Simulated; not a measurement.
# SbI3Cl8: a short molecular-dynamics run, part 2 of 2

A trajectory of SbI3Cl8, a distorted structure with 12 atoms that was not relaxed first: 60 steps of 1 fs under a Langevin thermostat at 900 K.

DFT PBEsol, plane waves, PAW, scalar-relativistic, no spin polarisation. The steps go on from the part before.

### 4 Frames and traces

The trajectory, every 3 steps (energies from step 0); msd is the mean square displacement from the start, the centre of mass held:

```csv
time (fs),T (K),potential energy change (meV/atom),msd Cl (Å²),msd I (Å²),msd Sb (Å²)
0.0,825,0.0,0.000,0.000,0.000
3.0,821,-0.4,0.000,0.000,0.000
6.0,849,-1.6,0.002,0.001,0.000
9.0,1022,-4.4,0.005,0.001,0.001
12.0,975,-6.1,0.009,0.002,0.001
15.0,914,-7.9,0.015,0.003,0.001
18.0,962,-9.5,0.021,0.005,0.002
21.0,982,-10.9,0.029,0.006,0.003
24.0,916,-12.4,0.038,0.007,0.004
27.0,828,-12.9,0.047,0.008,0.005
30.0,862,-12.3,0.056,0.010,0.006
33.0,826,-10.7,0.066,0.012,0.008
36.0,791,-9.4,0.076,0.014,0.010
39.0,885,-9.1,0.085,0.016,0.012
42.0,1001,-8.8,0.095,0.019,0.015
45.0,908,-8.4,0.105,0.022,0.017
48.0,942,-8.5,0.115,0.025,0.018
51.0,1047,-8.9,0.125,0.028,0.020
54.0,1106,-10.5,0.136,0.032,0.020
57.0,1053,-13.0,0.145,0.035,0.020
60.0,938,-15.9,0.154,0.039,0.020
```

time (fs), T (K) and a bar:
```
      0.0        825 ####
      3.0        821 ####
      5.0        854 ######
      8.0       1071 #########################
     10.0       1032 ######################
     13.0        986 ##################
     16.0        908 ###########
     18.0        962 ################
     21.0        982 ##################
     23.0        941 ##############
     26.0        868 ########
     29.0        879 #########
     31.0        846 ######
     34.0        779 
     37.0        792 #
     39.0        885 #########
     42.0       1001 ###################
     44.0        926 #############
     47.0        968 ################
     50.0        977 #################
     52.0       1122 ##############################
     55.0       1124 ##############################
     57.0       1053 ########################
     60.0        938 ##############
```

Pair distribution over the second half of the run:

```csv
r (Å),g Cl–Cl,g Cl–I,g I–I
0.68,0.00,0.00,0.00
0.84,0.00,0.00,0.00
1.00,0.00,0.00,0.00
1.16,0.00,0.00,0.00
1.32,0.00,0.00,0.00
1.48,0.00,0.00,0.00
1.64,0.00,0.00,0.00
1.80,0.00,0.00,0.00
1.96,0.00,0.00,0.00
2.12,0.00,0.00,0.00
2.28,0.00,0.63,0.00
2.44,0.00,1.73,0.00
2.60,0.00,0.71,1.66
2.76,0.00,0.63,9.15
2.92,0.09,0.45,4.98
3.08,1.20,0.98,0.00
3.24,1.53,0.94,0.00
```

First peaks of g(r) (not always the tallest), and, where a minimum follows, the mean number of second-named atoms round a first-named one up to the next minimum:

```
pair  peak (Å)  height  minimum (Å)  neighbours
Cl–I      2.44     1.7         2.84         0.4
 I–I      2.76     9.1         3.08         1.3
```

### 5 Positions and forces

Positions (Å) and forces (eV/Å):

```xyz
12
Lattice="6.990 -0.024 -0.029 1.003 6.922 0.091 0.926 0.180 7.682" Properties=species:S:1:pos:R:3:forces:R:3 pbc="T T T" time_fs=8.0 T=1071 dE=-0.0420
Cl    4.509    2.008    7.029    0.384   -0.258    0.150
Cl    4.030    4.994    0.655    0.623    0.466    0.417
Cl    6.490    1.558    3.775    0.064   -0.045    0.208
Cl    2.376    5.570    4.033    0.086    0.243   -0.269
Cl    6.075    4.826    3.539   -0.846    0.709   -0.476
Cl    3.027    2.014    4.124   -0.904    0.647    0.819
Sb    7.892    3.568    4.105    1.825   -1.283   -1.622
I     7.812    0.162    7.639   -0.154    0.301    0.090
I     5.090    1.603    1.221   -1.284    0.964    0.567
I     3.750    5.764    6.426    0.916   -1.371   -1.013
Cl    1.574    3.255    1.597   -0.823    0.284    1.193
Cl    7.518    4.150    6.371    0.114   -0.656   -0.066
12
Lattice="6.990 -0.024 -0.029 1.003 6.922 0.091 0.926 0.180 7.682" Properties=species:S:1:pos:R:3:forces:R:3 pbc="T T T" time_fs=15.0 T=914 dE=-0.0950
Cl    4.491    2.015    6.998    0.546   -0.287    0.381
Cl    4.059    4.989    0.669    0.296    0.596    0.019
Cl    6.447    1.574    3.798    0.118   -0.042    0.192
Cl    2.423    5.574    4.039   -0.044    0.275   -0.385
Cl    6.013    4.818    3.521   -0.278    0.453   -0.209
Cl    2.990    2.001    4.149   -0.797    0.613    0.824
Sb    7.894    3.581    4.099    1.322   -1.047   -1.206
I     7.802    0.167    7.656    0.034    0.151   -0.043
I     5.084    1.580    1.230   -1.520    1.089    0.433
I     3.750    5.780    6.400    1.162   -1.435   -0.472
Cl    1.568    3.231    1.642   -0.775    0.381    1.054
Cl    7.614    4.203    6.428   -0.065   -0.746   -0.589
12
Lattice="6.990 -0.024 -0.029 1.003 6.922 0.091 0.926 0.180 7.682" Properties=species:S:1:pos:R:3:forces:R:3 pbc="T T T" time_fs=22.0 T=901 dE=-0.1366
Cl    4.472    2.020    6.987    0.620   -0.294    0.501
Cl    4.095    4.992    0.679    0.067    0.651   -0.218
Cl    6.410    1.576    3.822    0.198    0.033    0.149
Cl    2.473    5.592    4.044   -0.164    0.263   -0.461
Cl    5.953    4.810    3.515    0.183    0.253   -0.013
Cl    2.951    2.006    4.174   -0.670    0.551    0.820
Sb    7.905    3.592    4.085    0.835   -0.856   -0.777
I     7.798    0.168    7.672    0.173    0.045   -0.152
I     5.074    1.564    1.239   -1.577    1.118    0.386
I     3.755    5.784    6.376    1.314   -1.382   -0.091
Cl    1.544    3.238    1.701   -0.680    0.438    0.763
Cl    7.720    4.252    6.474   -0.299   -0.820   -0.907
12
Lattice="6.990 -0.024 -0.029 1.003 6.922 0.091 0.926 0.180 7.682" Properties=species:S:1:pos:R:3:forces:R:3 pbc="T T T" time_fs=30.0 T=862 dE=-0.1475
Cl    4.454    2.025    6.975    0.651   -0.288    0.609
Cl    4.130    4.997    0.666   -0.041    0.644   -0.271
Cl    6.380    1.588    3.862    0.250    0.093    0.074
Cl    2.491    5.612    4.046   -0.183    0.307   -0.531
Cl    5.903    4.813    3.513    0.589    0.071    0.143
Cl    2.912    2.014    4.211   -0.489    0.458    0.823
Sb    7.931    3.602    4.076    0.187   -0.671   -0.152
I     7.797    0.169    7.684    0.265    0.003   -0.209
I     5.049    1.556    1.250   -1.451    1.022    0.288
I     3.777    5.787    6.352    1.294   -1.191    0.158
Cl    1.514    3.247    1.781   -0.510    0.444    0.178
Cl    7.836    4.291    6.529   -0.563   -0.892   -1.111
12
Lattice="6.990 -0.024 -0.029 1.003 6.922 0.091 0.926 0.180 7.682" Properties=species:S:1:pos:R:3:forces:R:3 pbc="T T T" time_fs=38.0 T=795 dE=-0.1106
Cl    4.456    2.014    6.968    0.618   -0.252    0.669
Cl    4.132    5.006    0.643    0.020    0.583   -0.179
Cl    6.354    1.606    3.913    0.301    0.113   -0.009
Cl    2.489    5.629    4.040   -0.167    0.378   -0.593
Cl    5.861    4.798    3.501    0.818    0.040    0.227
Cl    2.879    2.026    4.267   -0.319    0.364    0.775
Sb    7.959    3.619    4.067   -0.381   -0.594    0.620
I     7.798    0.175    7.702    0.381   -0.055   -0.299
I     5.025    1.548    1.264   -1.263    0.907    0.246
I     3.813    5.787    6.325    1.074   -0.942    0.287
Cl    1.487    3.244    1.845   -0.311    0.372   -0.535
Cl    7.931    4.307    6.573   -0.770   -0.914   -1.209
12
Lattice="6.990 -0.024 -0.029 1.003 6.922 0.091 0.926 0.180 7.682" Properties=species:S:1:pos:R:3:forces:R:3 pbc="T T T" time_fs=45.0 T=908 dE=-0.1011
Cl    4.475    1.990    6.971    0.522   -0.184    0.648
Cl    4.130    5.026    0.602    0.236    0.435    0.144
Cl    6.341    1.638    3.965    0.348    0.099   -0.071
Cl    2.496    5.659    4.021   -0.214    0.308   -0.584
Cl    5.838    4.789    3.512    0.919    0.068    0.217
Cl    2.853    2.047    4.350   -0.188    0.278    0.636
Sb    7.981    3.630    4.051   -0.700   -0.374    1.392
I     7.809    0.180    7.721    0.448   -0.079   -0.370
I     5.006    1.545    1.271   -1.037    0.787    0.270
I     3.852    5.781    6.307    0.731   -0.650    0.102
Cl    1.476    3.237    1.882   -0.126    0.240   -1.132
Cl    8.009    4.321    6.592   -0.938   -0.928   -1.251
12
Lattice="6.990 -0.024 -0.029 1.003 6.922 0.091 0.926 0.180 7.682" Properties=species:S:1:pos:R:3:forces:R:3 pbc="T T T" time_fs=52.0 T=1122 dE=-0.1123
Cl    4.494    1.964    6.989    0.407   -0.101    0.583
Cl    4.125    5.076    0.557    0.608    0.192    0.704
Cl    6.327    1.670    4.006    0.397    0.093   -0.105
Cl    2.487    5.691    3.993   -0.225    0.195   -0.504
Cl    5.834    4.796    3.523    0.961    0.088    0.206
Cl    2.832    2.079    4.443   -0.080    0.173    0.464
Sb    8.000    3.643    4.051   -0.889   -0.144    1.760
I     7.827    0.194    7.730    0.461   -0.071   -0.397
I     4.990    1.547    1.284   -0.769    0.658    0.317
I     3.895    5.773    6.292    0.237   -0.267   -0.390
Cl    1.473    3.231    1.902   -0.011    0.119   -1.387
Cl    8.079    4.330    6.600   -1.096   -0.933   -1.251
12
Lattice="6.990 -0.024 -0.029 1.003 6.922 0.091 0.926 0.180 7.682" Properties=species:S:1:pos:R:3:forces:R:3 pbc="T T T" time_fs=60.0 T=938 dE=-0.1913
Cl    4.507    1.938    7.043    0.208   -0.012    0.313
Cl    4.130    5.123    0.526    0.910   -0.010    1.139
Cl    6.324    1.694    4.040    0.430    0.137   -0.102
Cl    2.465    5.724    3.945   -0.171    0.061   -0.330
Cl    5.866    4.804    3.533    0.881    0.151    0.200
Cl    2.791    2.128    4.543    0.181   -0.064    0.306
Sb    8.021    3.663    4.068   -0.990   -0.030    1.456
I     7.858    0.205    7.731    0.364    0.028   -0.367
I     4.976    1.556    1.297   -0.321    0.459    0.516
I     3.949    5.766    6.270   -0.202    0.086   -0.824
Cl    1.476    3.210    1.904   -0.014    0.104   -1.063
Cl    8.159    4.322    6.595   -1.275   -0.911   -1.244
```

### 6 What came out

This closing draws on all 2 parts.

| quantity | value |
| --- | --- |
| length | 60 steps of 1 fs |
| temperature, first and last step | 825 and 938 K |
| temperature, second half | mean 952 K, from 779 to 1142 K |
| potential energy, second half | -10 meV/atom from the start |
| mean square displacement, second half | Cl 0.105, I 0.023, Sb 0.015 Å² |

**Reading.** Against a set 900 K the second half averages 952 K, going from 862 to 938 K over that half. The farthest move is 0.74 Å against a mean nearest distance of 2.4 Å: a large displacement, and the run is too short to tell whether atoms leave their places. A run of 60 fs with 12 atoms shows the motion but fixes no equilibrium value. The k-mesh is coarse.

The run behind this (12 atoms in its input) took 4.5 min of wall time on 2 threads of Arm Neoverse V1, with a peak memory of 0.87 GiB. The command was `dft run input.yaml --threads 2 --pin off --max-ram 2560MiB --backend cpu --events-out ev --progress --plain --runs-dir out`. The host was shared with other jobs. The program was a development build.
